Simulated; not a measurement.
## What DFT gives for NiP

```yaml
crystal:
  lattice:
    - [2.59233, 2.59233, 0.00000]
    - [-2.59233, 2.59233, 0.00000]
    - [0.00000, 0.00000, 5.18465]
  atoms:
    - { symbol: Ni, position: [0.00000, 0.00000, 0.00000] }
    - { symbol: Ni, position: [0.50000, 0.50000, 0.50000] }
    - { symbol: P, position: [0.50000, 0.00000, 0.25000] }
    - { symbol: P, position: [0.00000, 0.50000, 0.75000] }
```

Level: PBE, with U_eff = 4.39 eV on Ni d (all-electron-ortho-atomic projectors), collinear spin; 420 eV; 7×7×5 Γ-centred mesh; fermi-dirac occupations (width 0.1 eV); the program, fixed geometry.

The state carries no moments; the state need not be the lowest.

Problem. What happens at the Fermi level?

Solution. It is a metal, with about 3.5 states/eV a cell as the mean within 0.25 eV of the Fermi level, mostly P p (54 %) and Ni d (37 %).

Problem. Are the atoms at rest?

Solution. The forces vanish by the symmetry of the sites.

Problem. Which element gives electrons and which takes them?

Solution. Bader charges in e: Ni +0.08, P -0.08. In the mean Ni gives up most and P takes most.

Problem. What does the stress say?

Solution. The pressure is -8.6 GPa (compression positive), so with the atoms held at these fractions the cell would first shrink.

Origin: a known structure type with other elements, at an estimated volume, so it need not be a known compound.

The run behind this (4 atoms in its input) needed 4.1 min (wall time) on one thread (processor not recorded). The program was a development build.
